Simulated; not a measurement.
GdBr₃ (ReO3-type structure)

The computed numbers are results of PBE, scalar-relativistic (collinear spin) in a plane-wave PAW code at 420 eV, 6×6×6 k-mesh, Gaussian smearing of 0.05 eV. The datasets are the program's generated set soft_2.

```cif
data_structure
_symmetry_space_group_name_H-M 'P 1'
_symmetry_Int_Tables_number 1
_cell_length_a 5.6531
_cell_length_b 5.6531
_cell_length_c 5.6531
_cell_angle_alpha 90.000
_cell_angle_beta 90.000
_cell_angle_gamma 90.000
_cell_volume 180.66
loop_
_atom_site_label
_atom_site_type_symbol
_atom_site_fract_x
_atom_site_fract_y
_atom_site_fract_z
_atom_site_occupancy
Gd1 Gd 0.00000 0.00000 0.00000 1
Br1 Br 0.50000 0.00000 0.00000 1
Br2 Br 0.00000 0.00000 0.50000 1
Br3 Br 0.00000 0.50000 0.00000 1
```

This is a trial structure; measured cells of the compound in the Crystallography Open Database are in space group C2/m. The ideal cubic cell shuts out tilts of the octahedra, which such structures often take.

Magnetic state: ferromagnetic, site spin moments Gd 6.89 μB.

The cell above was scaled in volume, its shape and atoms being fixed by the lattice's symmetry. Energies are counted from the cell above.

```json
{"V (Å³/atom)": "42.68", "ΔE (meV/atom)": "13.5", "P (GPa)": "1.8", "gap on the mesh (eV)": "1.91", "largest moment (μB)": "6.88"}
{"V (Å³/atom)": "43.36", "ΔE (meV/atom)": "7.0", "P (GPa)": "1.3", "gap on the mesh (eV)": "1.84", "largest moment (μB)": "6.88"}
{"V (Å³/atom)": "44.26", "ΔE (meV/atom)": "1.7", "P (GPa)": "0.6", "gap on the mesh (eV)": "1.77", "largest moment (μB)": "6.89"}
{"V (Å³/atom)": "45.16", "ΔE (meV/atom)": "0.0", "P (GPa)": "0.0", "gap on the mesh (eV)": "1.69", "largest moment (μB)": "6.89"}
{"V (Å³/atom)": "46.07", "ΔE (meV/atom)": "1.4", "P (GPa)": "-0.5", "gap on the mesh (eV)": "1.61", "largest moment (μB)": "6.89"}
{"V (Å³/atom)": "46.97", "ΔE (meV/atom)": "5.6", "P (GPa)": "-1.0", "gap on the mesh (eV)": "1.54", "largest moment (μB)": "6.89"}
{"V (Å³/atom)": "48.33", "ΔE (meV/atom)": "16.5", "P (GPa)": "-1.6", "gap on the mesh (eV)": "1.43", "largest moment (μB)": "6.89"}
{"V (Å³/atom)": "49.68", "ΔE (meV/atom)": "32.2", "P (GPa)": "-2.1", "gap on the mesh (eV)": "1.33", "largest moment (μB)": "6.89"}
```

(1) What do the points give for the equilibrium volume, the bulk modulus and its pressure derivative (third-order Birch–Murnaghan)?

Answer:

(1) V0 = 45.20 Å³/atom, B0 = 28 GPa, B0′ = 4.6.

B0·V0 = 27.6 GPa × 45.20 Å³ = 7.80 eV/atom sets the scale: near the minimum ΔE ≈ ½ B0 V0 x², with x = V/V0 − 1, and a pressure of 0.28 GPa squeezes the volume by about 1 %. At the ends of the curve: x = −5.6 % predicts 12.1 meV/atom and the run gives 13.5; x = +9.9 % predicts 38.3 meV/atom and the run gives 32.2. The curve is steeper than the parabola on the compressed side and flatter on the expanded side: the bulk modulus rises with pressure.

Semilocal functionals without a U place occupied f levels too high and empty ones too low, so gaps that touch them come out too small. No spin–orbit coupling, a notable omission for heavy elements. The program warned that the potential is rough where the density is thin (voids or gaps), so long spacings are poorly fixed. Site moments are of spin, integrated over atomic spheres. The moments were started parallel, and the real magnetic order may be another.

Time and hardware: 8 of the runs behind this (inputs of 4 atoms) took 7.5 to 34 s of wall time each (median 8 s), on 2 threads of Arm Neoverse V2. Launch command: `dft run input.yaml --threads 2 --pin off --max-ram 2662MiB --backend cpu --events-out ev --progress --plain --runs-dir out`. The hosts were shared with other jobs. The program was a development build.
